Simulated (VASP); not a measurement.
# BeTe: on-the-fly training of a machine-learned force field

BeTe, F-43m (no. 216), 16 atoms in the cell. PBE, machine-learned force field (on-the-fly training); PAW potentials Te, Be (PBE set).

Atoms in the training cell: 16; Temperature the field is meant for (K): 300; Ensemble of the training: NVT, Langevin, temperature ramp.

## Input

INCAR:
```
SYSTEM = BeTe
PREC     = Normal         ! precision mode
ENCUT    = 330            ! plane-wave cutoff, eV
EDIFF    = 1E-6           ! SCF threshold, eV
ISMEAR   = 0              ! smearing method
SIGMA    = 0.05           ! smearing width, eV
ALGO     = Normal         ! electronic algorithm
LREAL    = Auto         
LASPH    = .TRUE.         ! aspherical terms in the spheres
NELM     = 80             ! most SCF steps
NELMIN   = 4            
LWAVE    = .FALSE.        ! write WAVECAR
LCHARG   = .FALSE.        ! write CHGCAR
GGA      = PE             ! functional
KPAR     = 4            
NCORE    = 2            
IBRION   = 0              ! ionic algorithm
NSW      = 3000           ! ionic steps
POTIM    = 1.5            ! step
TEBEG    = 150          
TEEND    = 390          
ISYM     = 0            
MDALGO   = 3            
LANGEVIN_GAMMA= 10 10        
ISIF     = 2              ! what is computed and relaxed
RANDOM_SEED= 191843 0 0   
ML_LMLFF = .TRUE.       
ML_MODE  = train        
NWRITE   = 0            
ML_MCONF = 600          
ML_MB    = 1200          
```

KPOINTS:
```
k-points
0
Monkhorst-Pack
  2 2 2
```

POSCAR:
```
BeTe
1.0
    0.000000000000      5.540000000000      5.540000000000
    5.540000000000      0.000000000000      5.540000000000
    5.540000000000      5.540000000000      0.000000000000
Te Be
8 8
Direct
    0.370826051304      0.376484111633      0.364830710476
    0.379469175237      0.371718980712      0.882834577823
    0.377797541891      0.880311618081      0.363703031878
    0.360945796402      0.875696853446      0.892008378066
    0.889952166435      0.362245116314      0.377376560161
    0.877627505467      0.359774379297      0.871466037571
    0.871902358660      0.870372225763      0.372812379716
    0.868469878879      0.875146389084      0.880846879548
   -0.006621692550     -0.011172784397      0.015609295154
   -0.004858334591      0.002983007246      0.494236522071
    0.006889296389      0.492700388727     -0.006665212699
   -0.006172088906      0.501881218901      0.494822704374
    0.499788299032      0.002646203485     -0.014465650074
    0.516225092211     -0.008464215071      0.496449594805
    0.506326149464      0.481741901501     -0.003378905391
    0.489289593777      0.489175065556      0.511182954879
```

Commands:
```
cat potpaw_PBE.64/Te/POTCAR potpaw_PBE.64/Be/POTCAR > POTCAR
# POSCAR: the crystal's sites, moved at random by about 0.06 A along each axis
mpirun -np 8 vasp_std > vasp.out
cp ML_ABN ../ML_AB.train
```

## Result

- MD steps with a DFT calculation: 98
- MD steps: 3000
- Force error on the training data while learning (meV/Å): 7.3
- Energy error on the training data while learning (meV/atom): 0.085
- Last threshold of the force error (eV/Å): 0.0061

Errors on the training data as learning went on:

| MD step | Energy (meV/atom) | Forces (meV/Å) | Stress (kbar) |
|---|---|---|---|
| 1 | 0.181 | 39.4 | 66.14 |
| 4 | 0.090 | 55.5 | 0.10 |
| 7 | 0.142 | 20.5 | 0.04 |
| 10 | 0.019 | 8.4 | 0.03 |
| 16 | 0.040 | 6.4 | 0.05 |
| 19 | 0.069 | 6.5 | 0.04 |
| 379 | 0.061 | 7.4 | 0.08 |
| 933 | 0.069 | 7.5 | 0.10 |
| 1248 | 0.072 | 7.6 | 0.12 |
| 1605 | 0.070 | 7.4 | 0.12 |
| 1759 | 0.074 | 7.6 | 0.12 |
| 1836 | 0.067 | 7.2 | 0.12 |
| 3000 | 0.085 | 7.3 | 0.12 |

DFT calculations in each fifth of the run: 29, 21, 32, 11, 5.

ML_LOGFILE:
```
ML_LOGFILE 0.2.5

* MEMORY INFORMATION ********************

Estimated memory consumption for ML force field generation (MB):

Persistent allocations for force field  :    139.8
|
|-- CMAT for basis  :     25.3
|-- SINV for basis  :      6.3
|-- FMAT for basis  :     84.5
|-- DESC for basis  :      3.0
|-- DESC product matrix  :      3.2

Persistent allocations for ab initio data     :      1.0
|
|-- Ab initio data  :      0.9
|-- Ab initio data (new)  :      0.0

Temporary allocations for sparsification  :     44.0
|
|-- SVD matrices  :     43.9

Other temporary allocations  :     18.2
|
|-- Descriptors  :      3.6
|-- Regression  :     10.7
|-- Prediction  :      3.9

Total memory consumption  :    209.1

********************

* MACHINE LEARNING SETTINGS ********************

General settings
------------------------------------------------------------
Machine learning operation mode in strings (supertag)  :         train (I) ML_MODE
Machine learning operation mode  :             0     ML_ISTART
Machine learning force field type  :        kernel     ML_TYPE
Controls the verbosity of the output at each MD step when machine learning is used  :             1     ML_OUTPUT_MODE
[... 434 lines left out ...]

Program part                                         system clock (sec)       cpu time (sec)
---------------------------------------------------|--------------------|-------------------
Setup (file I/O, parameters,...)                   |              0.185 |              0.187
Descriptor and design matrix                       |              3.715 |              3.603
Sparsification of configurations                   |              0.372 |              0.359
Regression                                         |              0.956 |              0.929
Prediction                                         |             13.226 |             12.653
---------------------------------------------------|--------------------|-------------------
TOTAL                                              |             18.454 |             17.730

********************
```

Limits: These errors are on the data that the field was fitted to, not on fresh structures.

VASP 6.6.1 took 605 s on 8 cores (Intel Xeon 6975P-C (Granite Rapids)), a shared host.
